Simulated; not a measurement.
# CdI2 (1T (CdI2) bulk type): optics runs under varied settings, part 2 of 2

Which of these optics inputs for CdI2 (1T (CdI2) bulk type) end well? Each is run as it stands.

Plane waves, PAW; the settings change from run to run, as each input shows; no spin-orbit coupling unless a run is so named. The steps go on from the part before.

## 4. Run 3

input.yaml

```yaml
crystal:
  lattice:
    - [4.2470087284, 0.0, 0.0]
    - [-2.1235043642, 3.6780174489, 0.0]
    - [0.0, 0.0, 6.8950251473]
  atoms:
    - { symbol: Cd, position: [0.0, 0.0, 0.0] }
    - { symbol: I, position: [0.3333333333, 0.6666666667, 0.2493934756] }
    - { symbol: I, position: [0.6666666667, 0.3333333333, 0.7506065244] }
kpoints:
  mp_grid: { grid: [6, 6, 4] }
hamiltonian:
  xc: pbesol
scf:
  occupations: { method: fixed }
output:
  optics:
    e_range: [0, 20]
    de: 0.05
    sigma: 0.15
    scissors: 1.5
    scheme: fermi_dirac
    bands: { spectra_wanted_up_to: 20 }
    kdotp_interpolation: "off"
```

Command:

```bash
$ dft run input.yaml --threads 4 --pin off --max-ram 3686MiB --backend cpu --events-out ev --progress --plain --runs-dir out
```

Output:

```text
Warning: RAYON_NUM_THREADS=4 ignored (pool sized by the plan → 4); use --threads N
Engine: dft, aarch64-unknown-linux-gnu
Pseudopotentials: kind: paw
Pseudopotential: Cd, paw, valence charge 20, recommended cutoff 420 eV (normal), Cd.paw
Pseudopotential: I, paw, valence charge 17, recommended cutoff 420 eV (normal), I.paw
Functional definition: PBEsol
  exchange = pbesol_x
  correlation = pbesol_c
Crystal: 3 atoms, lattice volume = 107.704 Å³
Basis set: ecut = 420 eV, 2093 PW (Γ)
Bands: 33, of which v1, the nominal top of the filled ones, is band 27 counted from 1 (26 counted from 0)
Symmetry: 12 space group operations
Space group: P-3m1 (ITA 164), of the structure as read, at distance tolerance 4.8e-5 Å
k-points: 24 of 144
Non-local potential: Cd, projectors of the file, l = 0: 3, l = 1: 2, l = 2: 2, l = 3: 1
Non-local potential: I, projectors of the file, l = 0: 2, l = 1: 2, l = 2: 2, l = 3: 2
PAW form: soft (Blöchl's): semilocal exchange-correlation on the pseudo side does not see the compensation charge
PAW frozen core: Cd, regenerated for the run's functional, and the local potential with it (the file was generated under x = pbe(κ = 0.804, μ = 0.2195149727645171), c = pbe(β = 0.06672455060314922))
PAW frozen core: I, regenerated for the run's functional, and the local potential with it (the file was generated under x = pbe(κ = 0.804, μ = 0.2195149727645171), c = pbe(β = 0.06672455060314922))
PAW one-centre angular grid: Cd, 590 points (default); XC on 64 Gauss nodes
PAW one-centre angular grid: I, 590 points (default); XC on 64 Gauss nodes
Initial density: superposition of atomic densities (neutral atoms: chi_scale 0, normalization atom), corrected by the library's trained network
Initial wavefunctions: pseudopotential atomic-orbital guess
Functional: x = pbesol(κ = 0.804, μ = 0.12345679012345678), c = pbesol(β = 0.046)
SCF iter   1: F=—  HF=-23050.323928 eV  |F-HF|=—  |Δ(HF+E_count)|=         —  Δρ=3.13e-3  dr2=1.09e-2  ethr=1.77e-3  ⟨swp⟩=5.2  Hψ=2789  notcnv=0  defer=90
preconditioner: auto → Resta (q_TF=auto, 2.432 Å⁻¹)  ε∞=3.5  [insulator: Δε(μ)=2.277 eV  Ē_g=11.458 eV  n_scr=22 (ndim 8)  ℏωp=18.2 eV  f_vac=0.135  ε∞_Penn≈3.5]
SCF iter   2: F=—  HF=-23050.320726 eV  |F-HF|=—  |Δ(HF+E_count)|=   3.20e-3  Δρ=1.28e-3  dr2=2.45e-3  ethr=2.02e-5  ⟨swp⟩=2.4  Hψ=1347  notcnv=0  defer=94
SCF iter   3: F=—  HF=-23050.320449 eV  |F-HF|=—  |Δ(HF+E_count)|=   2.77e-4  Δρ=3.56e-4  dr2=1.34e-4  ethr=4.54e-6  ⟨swp⟩=2.3  Hψ=1069  notcnv=0  defer=93
SCF iter   4: F=—  HF=-23050.320477 eV  |F-HF|=—  |Δ(HF+E_count)|=   2.74e-5  Δρ=1.49e-4  dr2=1.99e-5  ethr=2.47e-7  ⟨swp⟩=2.1  Hψ=1067  notcnv=0  defer=92
SCF iter   5: F=—  HF=-23050.320506 eV  |F-HF|=—  |Δ(HF+E_count)|=   2.93e-5  Δρ=3.13e-5  dr2=1.45e-6  ethr=3.69e-8  ⟨swp⟩=2.0  Hψ=1036  notcnv=0  defer=84
SCF iter   6: F=—  HF=-23050.320503 eV  |F-HF|=—  |Δ(HF+E_count)|=   2.81e-6  Δρ=9.25e-6  dr2=1.10e-7  ethr=2.69e-9  ⟨swp⟩=2.0  Hψ=1071  notcnv=0  defer=79
SCF iter   7: F=—  HF=-23050.320503 eV  |F-HF|=—  |Δ(HF+E_count)|=   1.36e-7  Δρ=2.01e-6  dr2=7.33e-9  ethr=2.03e-10  ⟨swp⟩=2.0  Hψ=1071  notcnv=0  defer=79
SCF iter   8: F=—  HF=-23050.320503 eV  |F-HF|=—  |Δ(HF+E_count)|=   4.76e-9  Δρ=5.29e-7  dr2=5.07e-10  ethr=1.36e-11  ⟨swp⟩=3.0  Hψ=1363  notcnv=0  defer=79
SCF iter   9: F=—  HF=-23050.320503 eV  |F-HF|=—  |Δ(HF+E_count)|=  1.67e-10  Δρ=1.80e-7  dr2=4.51e-11  ethr=1.00e-12  ⟨swp⟩=2.7  Hψ=1291  notcnv=0  defer=79
SCF iter  10: F=-23050.320503 eV  HF=-23050.320503 eV  |F-HF|=7.28e-12  |Δ(HF+E_count)|=  2.91e-11  Δρ=4.66e-8  dr2=4.53e-12  ethr=1.00e-12  ⟨swp⟩=11.6  Hψ=3733  notcnv=0
SCF 1 converged in 10 iterations: F = -23050.320503 eV  dr2 = 4.53e-12
NSCF: frozen V_eff on 24 k-points
SCF converged after 10 iterations
Free energy (F): -23050.320503 eV
Harris-Foulkes:  -23050.320503 eV  (|F-HF|=7.28e-12)
Internal energy: -23050.320503 eV  (E = F + TS)
E sigma→0 (E₀):  -23050.320503 eV
Fermi energy:    6.031278 eV
--- Per-component energies (eV) ---
  E_band       = -1266.065530
  E_kinetic    = 882.317004
  E_local      = -8406.248928  (includes V_loc(G=0)·N_el)
  E_nonlocal   = -140.354143
  E_hartree    = 4124.523276
  E_xc         = -428.519232
  E_vxc        = -476.181147  (∫ρ·V_xc dr)
  E_paw        = -13487.626235  (= ΣΔE_a)
  E_vpaw       = -1374.644801  (= ΣTr[D̂ρ^β])
  E_aug_tail   = 0.000089  (compensation charges beyond the density's cutoff)
  E_ewald      = -5595.578578
  E_core_change = 1.166244  (= ΣΔE_core)
  E_smearing   = -0.000000  (= −TS)
  E_closure    = 0.000000  (closes the sum)
  Σ components = -23050.320503   (vs F -23050.320503, Δ=0.00e0)
--- Band table (eV; the first three rows and the last of 24) ---
  k-point 0: bands = ["-95.2922", "-56.3953", "-56.3953", "-56.3903", "-37.7304", "-37.7304", "-37.7304", "-37.7304", "-37.7181", "-37.7181", "-37.7176", "-37.7176", "-37.7129", "-37.7127", "-6.1040", "-5.4101", "-1.5054", "-1.5054", "-1.3918", "-1.3058", "-1.3058", "2.2549", "5.7301", "5.7301", "5.8737", "5.8870", "5.8870", "8.3878", "10.3774", "12.3170", "12.3170", "14.3273", "14.9583"]
  k-point 1: bands = ["-95.2922", "-56.3954", "-56.3954", "-56.3903", "-37.7304", "-37.7304", "-37.7304", "-37.7304", "-37.7180", "-37.7180", "-37.7176", "-37.7176", "-37.7129", "-37.7127", "-6.0365", "-5.5018", "-1.5053", "-1.5053", "-1.3862", "-1.3058", "-1.3058", "2.5448", "5.1586", "5.6553", "5.6553", "5.9732", "5.9732", "9.0094", "10.4080", "12.2124", "12.2124", "14.1688", "14.4014"]
  k-point 2: bands = ["-95.2922", "-56.3954", "-56.3954", "-56.3903", "-37.7304", "-37.7304", "-37.7304", "-37.7304", "-37.7179", "-37.7179", "-37.7178", "-37.7178", "-37.7128", "-37.7127", "-5.9344", "-5.6277", "-1.5051", "-1.5051", "-1.3809", "-1.3059", "-1.3059", "2.9897", "4.4185", "5.6088", "5.6088", "6.0313", "6.0313", "9.5513", "10.4067", "12.1166", "12.1166", "13.7240", "14.3198"]
  k-point 23: bands = ["-95.2922", "-56.3955", "-56.3955", "-56.3903", "-37.7300", "-37.7300", "-37.7300", "-37.7300", "-37.7180", "-37.7180", "-37.7180", "-37.7179", "-37.7124", "-37.7124", "-5.3728", "-5.3728", "-1.3413", "-1.3413", "-1.2784", "-1.2648", "-1.2648", "2.3407", "3.3662", "3.3662", "3.7308", "5.7531", "5.7531", "9.4220", "11.4522", "11.4522", "13.0166", "13.8011", "14.9454"]
```

Wall time 14 s (4 threads of Arm Neoverse V1, shared host); peak memory 0.55 GiB.

From the head of optics.tsv:

```
# eps_inf(xx yy zz) = 5.222994 5.222994 5.019222
# eps_inf_bands = all
# eps_inf_summed_bands(xx yy zz) = 5.147419 5.147419 4.943978
# eps_inf_completed(xx yy zz) = 5.222994 5.222994 5.019222
# eps_inf_relative_error = 0.0208
# f_sum_n_eff(xx yy zz) = 32.294157 32.294157 32.334076 of n_electrons = 54.000000
# n_bands = 74
# n_bands_set_by = photon_energy
# valid_up_to_ev = 27.526000
# least_direct_gap_ev = 2.500868e0 at k(fractional) = 0.000000 0.000000 0.000000, k_point = 0, channel = 0, bands = 26 27 (counted from 0)
```

The dielectric function from optics.tsv (yy equals xx), one row in 22 (narrow peaks fall between the rows):

```
E (eV)  ε₂ xx  ε₂ zz  ε₁ xx  ε₁ zz
  3.15   0.01   0.01   6.55   6.27
  4.25   1.53   1.87   8.83   8.59
  5.35   9.06   4.89   7.59   5.90
  6.45   9.39   4.50   5.34   6.82
  7.55   5.47   8.28   1.59  -0.86
  8.65   5.97   6.15  -0.79  -2.19
  9.75   4.20   4.60  -2.35  -1.19
 10.85   2.85   2.66  -1.63  -1.94
 11.95   1.70   1.85  -1.13  -0.98
 13.05   1.13   1.07  -0.70  -1.02
 14.15   1.13   1.14  -0.26  -0.29
 15.25   1.01   0.95  -0.29  -0.35
 16.35   0.56   0.70  -0.33  -0.28
 17.45   0.44   0.51   0.03   0.03
 18.55   0.53   0.50   0.23   0.16
 19.65   0.45   0.53   0.23   0.29
```

Tallest peaks of ε₂ (mean of the periodic axes): 7.7 at 5.35 eV, 8.8 at 6.85 eV, 7.2 at 8.30 eV.

## 5. Summary

What follows sums up all 2 parts.

```tsv
run	settings	ended	result	fault	time
1	PBEsol, 1×1×1, fermi-dirac width 0.4 eV, scissors 2.5 eV	converged	ε∞ 4.68 (xx, yy), 4.66 (zz); tallest peak of ε₂: not reached: the spectrum is complete only to 5.6 eV	the mesh is a single k point	3.4 s
2	r2SCAN, 6×6×2, fermi-dirac width 0.05 eV, scissors 1 eV	converged	ε∞ 4.75 (xx, yy), 4.63 (zz); tallest peak of ε₂: 9.1 at 7.00 eV (peaks narrower than the grid or mesh resolves)		88 s
3	PBEsol, 6×6×4, fermi-dirac width 0.15 eV, scissors 1.5 eV	converged	ε∞ 5.22 (xx, yy), 5.02 (zz); tallest peak of ε₂: 8.8 at 6.85 eV		14 s
```

**Reading.** 3 converged. Among the runs without a faulty setting ε∞ spans 4.71 (r2SCAN, scissors 1 eV) to 5.16 (PBEsol, scissors 1.5 eV); meshes, bands summed and other settings differ too, as the inputs show. These values shouldn't be quoted for the material: the settings weren't chosen for accuracy.
